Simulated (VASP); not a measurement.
# Bi6Te7Se2 (Cm) in VASP: a series of runs

Runs on Bi6Te7Se2. Level: PBEsol. Tasks: relaxation of cell and atoms.

Program: VASP 6.6.1. These are calculated values, not measurements. Logs are shortened: lines on timing, memory, paths and dates and some standing lists are left out, and cuts for length are marked.

## (1) Starting point

The structure is monoclinic, space group Cm (No. 8). Conventional cell: a = 7.500 Å, b = 12.991 Å, c = 10.343 Å, α = 90.00°, β = 103.99°, γ = 90.00°. Around Bi (site symmetry m) lie 5 Te at 3.04 to 3.21 Å and 1 Se at 3.21 Å. Bi (site symmetry 1) is surrounded by 5 Te at 3.04 to 3.21 Å and 1 Se at 3.21 Å. Bi (site symmetry m) is surrounded by 4 Te at 3.04 to 3.21 Å and 2 Se at 3.04 to 3.21 Å. Bi (site symmetry 1) has 4 Te at 3.04 to 3.21 Å and 2 Se at 3.04 to 3.21 Å as nearest neighbours. Se (site symmetry m) is surrounded by 6 Bi at 3.21 Å. Se (site symmetry m) is surrounded by 3 Bi at 3.04 Å. Te (site symmetry 1) is surrounded by 6 Bi at 3.21 Å. Around Te (site symmetry 1) lie 3 Bi at 3.04 Å.

The cell was built by a generator and needn't be a form met in nature.

## (2) Relaxation of cell and atoms, PBEsol

Input file INCAR:

```
SYSTEM = Bi6Te7Se2
ALGO = Normal
EDIFF = 1E-6
EDIFFG = -0.01
ENCUT = 600
GGA = PS
IBRION = 2
ISIF = 3
ISMEAR = 0
KPAR = 4
LASPH = .True.
LCHARG = .False.
LREAL = .False.
LWAVE = .False.
NELM = 80
NSW = 90
PREC = Accurate
SIGMA = 0.03
```

Input file KPOINTS:

```
k-points
0
Gamma
  4 4 4
  0 0 0
```

Input file POSCAR:

```
Bi6Te7Se2
1.0
    6.4952563100     -3.7500379800      0.0000000000
    0.0000000000     -7.5000759500      0.0000000000
    2.1650854400     -1.2500126600    -10.0362685100
Bi Se Te
6 2 7
Direct
    0.0666666700      0.6666666700      0.8000000000
    0.7333333300      0.3333333300      0.8000000000
    0.4000000000      0.0000000000      0.8000000000
    0.2666666700      0.6666666700      0.2000000000
    0.9333333300      0.3333333300      0.2000000000
    0.6000000000      0.0000000000      0.2000000000
    0.6666666700      0.6666666700      0.0000000000
    0.8761666700      0.6666666700      0.3715000000
    0.3333333300      0.3333333300      0.0000000000
    0.0000000000      0.0000000000      0.0000000000
    0.5428333300      0.3333333300      0.3715000000
    0.2095000000      0.0000000000      0.3715000000
    0.4571666700      0.6666666700      0.6285000000
    0.1238333300      0.3333333300      0.6285000000
    0.7905000000      0.0000000000      0.6285000000
```

Potentials or basis: VASP PAW PBE potentials, release 64 (Bi_d, Se, Te).

Started as:

```bash
$ cat potpaw_PBE.64/Bi_d/POTCAR potpaw_PBE.64/Se/POTCAR potpaw_PBE.64/Te/POTCAR > POTCAR
$ mpirun -np 4 vasp_std > vasp.out
```

OUTCAR:

```text
SYSTEM = Bi6Te7Se2
   EDIFF = 1E-6
   EDIFFG = -0.01
   ENCUT = 600
   GGA = PS
   IBRION = 2
   ISIF = 3
   ISMEAR = 0
   LASPH = .True.
   LREAL = .False.
   NELM = 80
   NSW = 90
   PREC = Accurate

 ion  position               nearest neighbor table
   1  0.067  0.667  0.800-  15 3.04  13 3.04  14 3.04  10 3.21   9 3.21   7 3.21
   2  0.733  0.333  0.800-  15 3.04  13 3.04  14 3.04  10 3.21   9 3.21   7 3.21
   3  0.400  0.000  0.800-  13 3.04  14 3.04  15 3.04   9 3.21   7 3.21  10 3.21
   4  0.267  0.667  0.200-  12 3.04  11 3.04   8 3.04  10 3.21   7 3.21   9 3.21
   5  0.933  0.333  0.200-  12 3.04  11 3.04   8 3.04  10 3.21   7 3.21   9 3.21
   6  0.600  0.000  0.200-  11 3.04   8 3.04  12 3.04   7 3.21   9 3.21  10 3.21
   7  0.667  0.667  0.000-   6 3.21   5 3.21   3 3.21   1 3.21   4 3.21   2 3.21
   8  0.876  0.667  0.371-   6 3.04   4 3.04   5 3.04
   9  0.333  0.333  0.000-   3 3.21   6 3.21   1 3.21   2 3.21   5 3.21   4 3.21
  10  0.000  0.000  0.000-   5 3.21   1 3.21   4 3.21   2 3.21   3 3.21   6 3.21
  11  0.543  0.333  0.371-   6 3.04   4 3.04   5 3.04  15 3.59  14 3.59  13 3.59
  12  0.209  0.000  0.371-   4 3.04   5 3.04   6 3.04  14 3.59  13 3.59  15 3.59
  13  0.457  0.667  0.629-   3 3.04   2 3.04   1 3.04  12 3.59  11 3.59
  14  0.124  0.333  0.629-   3 3.04   2 3.04   1 3.04  12 3.59  11 3.59
  15  0.791  0.000  0.629-   2 3.04   1 3.04   3 3.04  11 3.59  12 3.59

  LATTYP: Found a base centered monoclinic cell.
 ALAT       =     7.5000759586
 B/A-ratio  =     1.7320508055
 C/A-ratio  =     1.3790473064
 COS(beta)  =    -0.2417127623

  Lattice vectors:

 A1 = (  -6.4952563100,  -3.7500379700,   0.0000000000)
 A2 = (   0.0000000000,   7.5000759500,   0.0000000000)
 A3 = (   2.1650854400,  -1.2500126600, -10.0362685100)

Analysis of symmetry for initial positions (statically):
=====================================================================
 Subroutine PRICEL returns:
 Original cell was already a primitive cell.

 Routine SETGRP: Setting up the symmetry group for a
 base centered monoclinic supercell.

 Subroutine GETGRP returns: Found  2 space group operations
 (whereof  1 operations were pure point group operations)
 out of a pool of  4 trial point group operations.

The static configuration has the point symmetry C_1 .
 The point group associated with its full space group is C_1h.

Analysis of symmetry for dynamics (positions and initial velocities):
=====================================================================
 Subroutine PRICEL returns:
 Original cell was already a primitive cell.

 Routine SETGRP: Setting up the symmetry group for a
 base centered monoclinic supercell.

 Subroutine GETGRP returns: Found  2 space group operations
 (whereof  1 operations were pure point group operations)
 out of a pool of  4 trial point group operations.

The dynamic configuration has the point symmetry C_1 .
 The point group associated with its full space group is C_1h.

 Subroutine INISYM returns: Found  2 space group operations
 (whereof  1 operations are pure point group operations),
 and found     1 'primitive' translations

----------------------------------------------------------------------------------------

                                     Primitive cell

  volume of cell :     488.9160

  direct lattice vectors                    reciprocal lattice vectors
     6.495256310 -3.750037980  0.000000000     0.153958513  0.000000000  0.033212875
     0.000000000 -7.500075950  0.000000000    -0.076979256 -0.133331983 -0.000000000
     2.165085440 -1.250012660-10.036268510     0.000000000  0.000000000 -0.099638626

  length of vectors
     7.500075959  7.500075950 10.342959548     0.157500218  0.153958513  0.099638626

  position of ions in fractional coordinates (direct lattice)
     0.066666670  0.666666670  0.800000000
     0.733333330  0.333333330  0.800000000
     0.400000000  0.000000000  0.800000000
     0.266666670  0.666666670  0.200000000
     0.933333330  0.333333330  0.200000000
     0.600000000  0.000000000  0.200000000
     0.666666670  0.666666670  0.000000000
     0.876166670  0.666666670  0.371500000
     0.333333330  0.333333330  0.000000000
     0.000000000  0.000000000  0.000000000
     0.542833330  0.333333330  0.371500000
     0.209500000  0.000000000  0.371500000
     0.457166670  0.666666670  0.628500000
     0.123833330  0.333333330  0.628500000
     0.790500000  0.000000000  0.628500000

[... 45 lines left out ...]
            Coordinates               Weight
  0.000000  0.000000  0.000000      1.000000
  0.250000  0.000000  0.000000      4.000000
  0.500000  0.000000  0.000000      2.000000
  0.000000  0.250000  0.000000      2.000000
  0.500000  0.250000  0.000000      2.000000
 -0.250000  0.250000 -0.000000      4.000000
[... 16 lines left out ...]
 -0.250000  0.250000  0.500000      4.000000
  0.000000  0.500000  0.500000      1.000000
   k-points           NKPTS =     24   k-points in BZ     NKDIM =     24   number of bands    NBANDS=     86
   number of dos      NEDOS =    301   number of ions     NIONS =     15
   total plane-waves  NPLWV = 302400
   dimension x,y,z NGX =    60 NGY =   60 NGZ =   84
   dimension x,y,z NGXF=   120 NGYF=  120 NGZF=  168
   ions per type =               6   2   7
   NGX,Y,Z   is equivalent  to a cutoff of  13.30, 13.30, 13.50 a.u.
   NGXF,Y,Z  is equivalent  to a cutoff of  26.60, 26.60, 27.00 a.u.
 SYSTEM =  Bi6Te7Se2
   PREC   = accura    normal or accurate (medium, high low for compatibility)
   ISTART =      0    job   : 0-new  1-cont  2-samecut
   ICHARG =      2    charge: 1-file 2-atom 10-const
   ISPIN  =      1    spin polarized calculation?
   LNONCOLLINEAR =      F non collinear calculations
   LSORBIT =      F    spin-orbit coupling
   LASPH  =      T    aspherical Exc in radial PAW
   ENCUT  =  600.0 eV  44.10 Ry    6.64 a.u.  14.98 14.98 20.66*2*pi/ulx,y,z
   NELM   =     80;   NELMIN=  2; NELMDL= -5     # of ELM steps
   EDIFF  = 0.1E-05   stopping-criterion for ELM
   LREAL  =      F    real-space projection
   EDIFFG = -.1E-01   stopping-criterion for IOM
   NSW    =     90    number of steps for IOM
   IBRION =      2    ionic relax: 0-MD 1-quasi-New 2-CG
   NFREE  =      1    steps in history (QN), initial steepest desc. (CG)
   ISIF   =      3    stress and relaxation
   ISYM   =      2    0-nonsym 1-usesym 2-fastsym
   POTIM  = 0.5000    time-step for ionic-motion
   TEBEG  =    0.0;   TEEND  =   0.0 temperature during run
   PSTRESS=    0.0 pullay stress
   NELECT =     144.0000    total number of electrons
   NUPDOWN=      -1.0000    fix difference up-down
   EMIN   =  10.00;   EMAX   =-10.00  energy-range for DOS
   EFERMI =   0.00;   METHOD = LEGACY
   ISMEAR =     0;   SIGMA  =   0.03  broadening in eV -4-tet -1-fermi 0-gaus
   EFERMI_NEDOS =   21; number of points for ismear=-14 and -15
   IALGO  =     38    algorithm
   IMIX   =      4    mixing-type and parameters
     AMIX     =   0.40;   BMIX     =  1.00
     AMIX_MAG =   1.60;   BMIX_MAG =  1.00
  volume/ion in A,a.u.               =      32.59       219.96
  Fermi-wavevector in a.u.,A,eV,Ry     =   1.089225  2.058337 16.142102  1.186411
  Thomas-Fermi vector in A             =   2.225424
   LORBIT       =      0    0 simple, 1 ext, 2 COOP (PROOUT), +10 PAW based schemes
   GGA     = PS    functional components
   LHFCALC =     F    Hartree Fock is set to
   AEXX    =    0.0000 exact exchange contribution
   IVDW    =     0    specifies the selected vdW correction
   LEPSILON=     F    determine dielectric tensor
   LRPA    =     F    only Hartree local field effects (RPA)
 conjugate gradient relaxation of ions
 non-spin polarized calculation
 Gauss-broadening in eV      SIGMA  =   0.03
  energy-cutoff  :      600.00
  volume of cell :      488.92
 maximum number of plane-waves:     16344
   NGX = 29   NGY = 29   NGZ = 41

--------------------------------------- Ionic step        1  -------------------------------------------

 number of electron     143.9999983 magnetization

 Free energy of the ion-electron system (eV)
  ---------------------------------------------------
  ext. energy  EPLUGINS =         0.00000000
  ---------------------------------------------------
  free energy    TOTEN  =       -61.72708187 eV

  energy without entropy =      -61.72707556  energy(sigma->0) =      -61.72707871

------------------------ aborting loop because EDIFF is reached ----------------------------------------

  FORCE on cell =-STRESS in cart. coord.  units (eV):
  Direction    XX          YY          ZZ          XY          YZ          ZX
  --------------------------------------------------------------------------------------
  -------------------------------------------------------------------------------------
  Total       -1.0731768     -1.1570375     -2.1926830     -0.0726255     -0.0319647      0.0553646
  in kB       -3.5167996     -3.7916110     -7.1854209     -0.2379936     -0.1047484      0.1814296
  external PRESSURE =      -4.8312772 kB  Pullay stress =       0.0000000 kB
[... 128 lines left out ...]
  FREE ENERGIE OF THE ION-ELECTRON SYSTEM (eV)
  ---------------------------------------------------
  free  energy   TOTEN  =       -61.8492164841 eV

  energy  without entropy=      -61.8490028807  energy(sigma->0) =      -61.84910968

[... ionic steps 4 to 22 ...]

--------------------------------------- Ionic step       23  -------------------------------------------

 number of electron     144.0000000 magnetization

------------------------ aborting loop because EDIFF is reached ----------------------------------------
[... 93 lines left out ...]
--------------------------------------- Ionic step       25  -------------------------------------------

 number of electron     144.0000001 magnetization

 Free energy of the ion-electron system (eV)
  ---------------------------------------------------
  ext. energy  EPLUGINS =         0.00000000
  ---------------------------------------------------
  free energy    TOTEN  =       -61.93968925 eV

  energy without entropy =      -61.93968095  energy(sigma->0) =      -61.93968510

 E-fermi :   5.9561     XC(G=0):  -9.5442

 val. band max:        5.8949082376   @ k =   0.0000   0.0000   0.0000
 cond. band min:       6.0172131826   @ k =   0.0000   0.0000   0.0000
 fundamental gap:      0.1223049450
 Fermi energy:         5.9560607085

 k-point     1 :       0.0000    0.0000    0.0000
  band No.  band energies     occupation
      1     -17.2453      2.00000
      2     -17.2386      2.00000
      3     -17.2349      2.00000
      4     -17.2309      2.00000
      5     -17.2298      2.00000
      6     -17.2276      2.00000
[... 2077 lines left out ...]
     83       8.5681      0.00000
     84       8.7030      0.00000
 [bands above 84 left out]

------------------------ aborting loop because EDIFF is reached ----------------------------------------

  FORCE on cell =-STRESS in cart. coord.  units (eV):
  Direction    XX          YY          ZZ          XY          YZ          ZX
  --------------------------------------------------------------------------------------
  -------------------------------------------------------------------------------------
  Total       -0.0195389     -0.0127124     -0.0230941      0.0059119      0.0023104     -0.0040017
  in kB       -0.0642364     -0.0417934     -0.0759244      0.0194362      0.0075958     -0.0131560
  external PRESSURE =      -0.0606514 kB  Pullay stress =       0.0000000 kB
[... 30 lines left out ...]
  FREE ENERGIE OF THE ION-ELECTRON SYSTEM (eV)
  ---------------------------------------------------
  free  energy   TOTEN  =       -61.9396892490 eV

  energy  without entropy=      -61.9396809535  energy(sigma->0) =      -61.93968510

 reached required accuracy - stopping structural energy minimisation
```

Wall time 55 min (4 MPI ranks of Intel Xeon 6975P-C (Granite Rapids), shared host); peak memory 1.4 GiB.

What came out:

```
Free energy                            : -61.9397 eV
Relaxed volume                         : 32.49 Å³/atom
Relaxed cell                           : a = 7.490 Å, b = 7.491 Å, c = 10.330 Å, α = 83.12°, β = 76.15°, γ = 60.00°
Space group after relaxing (to 0.05 Å) : Cm (No. 8)
Energy gained by relaxing              : 14.2 meV/atom
Ionic steps                            : 25
Pressure after relaxing                : 0.0 GPa
Largest force after relaxing           : 0.007 eV/Å
Band gap on the k mesh                 : 0.12 eV, direct
```

Forces on the atoms (eV/Å):
```
Bi  -0.003  0.002 -0.002
Bi  -0.001  0.000 -0.003
Bi   0.000  0.001 -0.003
Bi   0.001 -0.001  0.004
Bi  -0.001  0.001  0.003
Bi  -0.001  0.000  0.003
Se   0.000  0.000 -0.001
Se   0.005 -0.003  0.004
Te   0.002  0.001  0.000
Te   0.001 -0.002  0.000
Te   0.000 -0.001 -0.001
Te   0.001  0.000 -0.001
Te  -0.004  0.002 -0.003
Te   0.000  0.001  0.000
Te  -0.001 -0.001  0.000
```

The path:
| step | energy change (eV) | largest force (eV/Å) | pressure (GPa) | volume (Å³) |
| --- | --- | --- | --- | --- |
| 1 | 0.0000 | 0.9054 | -0.48 | 488.92 |
| 2 | -0.0909 | 0.6483 | 0.27 | 481.99 |
| 3 | -0.1221 | 0.3417 | 1.10 | 475.11 |
| 4 | -0.1711 | 0.2151 | 0.58 | 478.82 |
| 5 | -0.1862 | 0.1348 | 0.13 | 482.39 |
| 6 | -0.1909 | 0.1194 | 0.03 | 483.40 |
| 7 | -0.1969 | 0.1435 | -0.20 | 485.89 |
| 8 | -0.2007 | 0.1167 | -0.01 | 484.64 |
| 9 | -0.2016 | 0.0961 | 0.14 | 483.67 |
| 10 | -0.2045 | 0.0852 | 0.12 | 484.16 |
| 11 | -0.2082 | 0.0684 | 0.01 | 485.63 |
| 12 | -0.2098 | 0.0447 | -0.02 | 486.01 |
| 13 | -0.2101 | 0.0440 | -0.04 | 486.28 |
| 14 | -0.2110 | 0.0359 | 0.00 | 485.99 |
| 15 | -0.2111 | 0.0347 | 0.03 | 485.88 |
| 16 | -0.2114 | 0.0286 | 0.02 | 486.14 |
| 17 | -0.2120 | 0.0172 | -0.02 | 486.90 |
| 18 | -0.2120 | 0.0197 | -0.03 | 487.08 |
| 19 | -0.2122 | 0.0188 | 0.03 | 486.69 |
| 20 | -0.2122 | 0.0187 | 0.03 | 486.75 |
| 21 | -0.2124 | 0.0159 | 0.02 | 486.93 |
| 22 | -0.2125 | 0.0183 | 0.01 | 487.08 |
| 23 | -0.2126 | 0.0164 | -0.02 | 487.41 |
| 24 | -0.2126 | 0.0161 | -0.01 | 487.42 |
| 25 | -0.2126 | 0.0072 | -0.01 | 487.34 |

Final structure:
```xyz
15
Lattice="6.4868 -3.7452 0.0088 -0.0003 -7.4908 0.0044 2.1523 -1.2426 -10.0261" Properties=species:S:1:pos:R:3 pbc="T T T"
Bi    2.1123   -6.2135   -8.0791
Bi    6.4752   -6.2901   -8.0616
Bi    4.3600   -9.9537   -8.0616
Bi    2.1631   -6.2429   -1.9820
Bi    6.4366   -6.3221   -1.9726
Bi    4.3685   -9.9042   -1.9726
Se    4.3004   -7.4769   -0.0132
Se    6.5309   -8.7646   -3.4894
Te    2.1907   -3.7274   -0.0238
Te    6.4856   -3.7788   -0.0194
Te    4.3230   -4.9435   -3.7115
Te    2.1180   -1.2722   -3.7159
Te    4.2772   -7.4635   -6.3105
Te    2.1786   -3.7349   -6.3236
Te    6.4860   -3.7646   -6.3192
```

Levels at points of the mesh, in eV from the valence-band top:
```tsv
k point	band 68	band 69	band 70	band 71	band 72	band 73	band 74	band 75	band 76	band 77
(0.00, 0.00, 0.00)	-1.11	-0.93	-0.67	-0.54	0.00	0.12	0.76	0.76	1.18	1.26
(0.50, 0.00, 0.00)	-0.79	-0.74	-0.61	-0.53	-0.45	0.54	1.03	1.08	1.21	1.23
(0.00, 0.50, 0.00)	-0.91	-0.70	-0.68	-0.57	-0.32	0.82	0.94	1.02	1.26	1.44
(0.00, 0.00, 0.50)	-1.15	-1.02	-0.88	-0.80	-0.47	0.68	1.18	1.20	1.32	1.43
(0.50, 0.00, 0.50)	-1.11	-0.99	-0.94	-0.90	-0.83	0.94	1.29	1.36	1.48	1.62
(0.00, 0.50, 0.50)	-1.19	-1.15	-1.12	-1.02	-0.56	0.54	1.23	1.53	1.71	1.83
```

Caveat: the PAW data sets were made with another functional, which shifts forces and pressure a little; spin-orbit coupling is left out, which as a rule narrows the gap of such compounds by several tenths of an eV. A k mesh can miss the band edges.

(Part 1 of 2 ends here.)
